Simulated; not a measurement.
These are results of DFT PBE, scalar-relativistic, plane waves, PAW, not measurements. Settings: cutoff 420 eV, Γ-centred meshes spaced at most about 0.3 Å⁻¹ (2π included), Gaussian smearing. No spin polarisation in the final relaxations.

All energies are static (0 K, no zero-point motion).

Two forms of MgCd₂O₃ were relaxed alike.

A.

```
CELL_PARAMETERS angstrom
-1.64259 1.64259 6.92364
1.64259 -1.64259 6.92364
1.64259 1.64259 -6.92364
ATOMIC_POSITIONS crystal
Mg 0.50000 0.50000 0.00000
Cd 0.83460 0.83460 0.00000
Cd 0.16540 0.16540 0.00000
O 0.00000 0.00000 0.00000
O 0.65619 0.65619 0.00000
O 0.34381 0.34381 0.00000
```

B.

```
CELL_PARAMETERS angstrom
3.23854 0.00000 0.00000
-1.61927 2.80466 0.00000
0.00000 0.00000 8.08961
ATOMIC_POSITIONS crystal
Mg 0.00000 0.00000 0.50000
Cd 0.66667 0.33333 0.82324
Cd 0.33333 0.66667 0.17676
O 0.33333 0.66667 0.64134
O 0.66667 0.33333 0.35866
O 0.00000 0.00000 0.00000
```

Problem. Which is lower in energy, and by how much?

Solution. B is lower, by 39 meV/atom. A has Mg and Cd ordered on rock salt sites, space group I4/mmm (No. 139), 12.5 Å³/atom and a gap of 0.30 eV on its mesh; B has Mg and Cd ordered on rock salt sites, space group P-3m1 (No. 164), 12.2 Å³/atom and a gap of 0.60 eV. In A, Mg has 2 O at 2.16 Å and 4 O at 2.32 Å; Cd has 5 O at 2.29–2.33 Å and 1 O at 2.47 Å; O on a site of symmetry 4/mmm is surrounded by 2 Cd at 2.29 Å and 4 Mg at 2.32 Å; 1 more site not described. In B, Mg is surrounded by 6 O at 2.19 Å; Cd is surrounded by 6 O at 2.35–2.38 Å; O on a site of symmetry 3m is surrounded by 3 Mg at 2.19 Å and 3 Cd at 2.38 Å; 1 more site not described. Both come from invented guesses.

Kohn–Sham gaps at this level usually fall short of measured ones. With atoms moved at random, P-3m1 came back. Other cells relaxed within their symmetry can be saddle points.

Run times: of two of the runs behind this (PBE cell relaxation; inputs of 6 atoms), the shorter took 38 s of wall time and the longer 1.9 min, on one thread of Intel Xeon at 2.7 GHz. Launch command: `dft run input.yaml --threads 1 --pin off --max-ram 2560MiB --backend cpu --events-out ev --progress --plain --runs-dir out`. The hosts were shared, so the times are rough. The program was a development build.
